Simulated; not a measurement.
Theory: DFT PBE, scalar-relativistic, plane waves, PAW. All cells share a 420 eV cutoff and Γ-centred k meshes spaced at most about 0.3 Å⁻¹ (about 0.25 or finer for metals, 2π included). No spin polarisation.

These are static total energies at zero pressure.

Compare these two cells of LiBr3, each relaxed at this level.

A. Space group Pm-3m (No. 221), cubic, a = 4.749 Å. Around Li lie 12 Br at 3.36 Å; around Br lie 4 Li at 3.36 Å and 8 Br at 3.36 Å.

B. Space group P6_3/m (No. 176), hexagonal, a = 5.994 Å, c = 8.296 Å. Li is surrounded by 3 Br at 2.60 Å and 3 Br at 3.39 Å; around Br lie 1 Li at 2.60 Å, 4 Br at 3.07 Å and 1 Li at 3.39 Å.

Question: Which form is favoured at zero pressure, and by what margin per atom?

Answer: B is lower, by 225 meV/atom. A has space group Pm-3m (No. 221), 26.8 Å³/atom and no gap on its mesh; B has space group P6_3/m (No. 176), 32.3 Å³/atom and no gap. Counting Br atoms around Li (those within 1.25 times the shortest such distance or 1.15 times the sum of covalent radii; the shortest distance is added where it is long for a bond), A has Li 12 from 3.4 Å and B has Li 3. Both come from invented guesses. The lowest form computed isn't among them: it has space group R-3c (No. 167), 33.0 Å³/atom and lies 71 meV/atom below the best shown.

No dispersion correction is applied, so the spacing and binding between layers, chains or molecules are poorly described (P6_3/m), and this can change margins and order among such cells. Cells relaxed within their symmetry can be saddle points. Some candidate types were left out of the draw beforehand, so a known form may be missing.
